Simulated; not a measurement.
```yaml
crystal:
  lattice:
    - [0.00000, 2.62529, 2.62529]
    - [2.62529, 0.00000, 2.62529]
    - [2.62529, 2.62529, 0.00000]
  atoms:
    - { symbol: Cu, position: [0.00000, 0.00000, 0.00000] }
    - { symbol: Cl, position: [0.25000, 0.25000, 0.25000] }
```

RPA correlation and exact exchange on PBE orbitals, all-electron datasets in plane waves (scalar-relativistic, Gaussian nuclei); 4×4×4 mesh, wave cutoff 3630 eV, correlation extrapolated to infinite response cutoff from cutoffs up to 280 eV, 46 electrons, all correlated, 248 empty bands, long-wavelength term: optical limit. The band count ends below the top response cutoff.

The cell is then scaled evenly to 1.128 times this volume.

Energy change of the cell: PBE -0.066 eV (mean pressure +2.3 GPa); the Hartree-Fock expression on these orbitals -0.417 eV (mean pressure +14.4 GPa).

Problem. What change follows for RPA correlation and the RPA total?

Solution. RPA correlation: +0.432 eV (mean pressure -15.0 GPa). The RPA total: +0.015 eV (mean pressure -0.5 GPa).

The program warned that its long-wavelength term hit its cap. This ran on a trial build of the method. The cell is a model at fixed atoms and needn't be the relaxed known crystal. The correlation step scatters with the plane-wave count, here by about 0.08 eV. The mesh is coarse, so these steps aren't converged.
